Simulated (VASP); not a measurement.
Here is a VASP 6.6.1 calculation.

The input POSCAR:

```
LiBr
1.0
    3.4830058498      0.0000000000      0.0000000000
    0.0000000000      3.4830058498      0.0000000000
    0.0000000000      0.0000000000      3.4830058498
Li Br
1 1
Direct
    0.0000000000      0.0000000000      0.0000000000
    0.5000000000      0.5000000000      0.5000000000
```

The input INCAR.step1:

```
SYSTEM = LiBr
  PREC = Accurate
  ENCUT = 520
  EDIFF = 1E-5
  ISMEAR = 0
  SIGMA = 0.01
  LREAL = .FALSE.
  LASPH = .TRUE.
  NELM = 100
  ALGO = Normal
  ISIF = 2
  LWAVE = .TRUE.
  LCHARG = .FALSE.
  GGA = PE
  NBANDS = 12
```

The input INCAR.step2:

```
SYSTEM = LiBr
  PREC = Accurate
  ENCUT = 520
  EDIFF = 1E-7
  ISMEAR = 0
  SIGMA = 0.01
  LREAL = .FALSE.
  LASPH = .TRUE.
  NELM = 100
  ALGO = Normal
  ISIF = 2
  LWAVE = .FALSE.
  LCHARG = .FALSE.
  GGA = PE
  LHFCALC = .TRUE.
  HFSCREEN = 0.2079
  PRECFOCK = Normal
  ISTART = 1
  NBANDS = 12
```

Contents of KPOINTS:

```
Automatic mesh
0
G
  6 6 6
  0 0 0
```

Potentials or basis: VASP PAW PBE potentials, release 64 (Li_sv, Br).

The run is started by

```sh
$ cat potpaw_PBE.64/Li_sv/POTCAR potpaw_PBE.64/Br/POTCAR > POTCAR
$ cp INCAR.step1 INCAR
$ mpirun -np 1 vasp_std > vasp.out
$ cp INCAR.step2 INCAR
$ mpirun -np 1 vasp_std > vasp.out
```

**Question.** Predict the band gap on the k mesh.

**Answer.** 4.23 eV, indirect (least direct gap 4.89 eV).

 A k mesh can miss the band edges.

Run time: the HSE06 single point behind this (2 atoms in its input) took 10 min on one MPI rank of Intel Xeon Platinum 8488C (Sapphire Rapids). The host was shared with other jobs, which can slow a run.
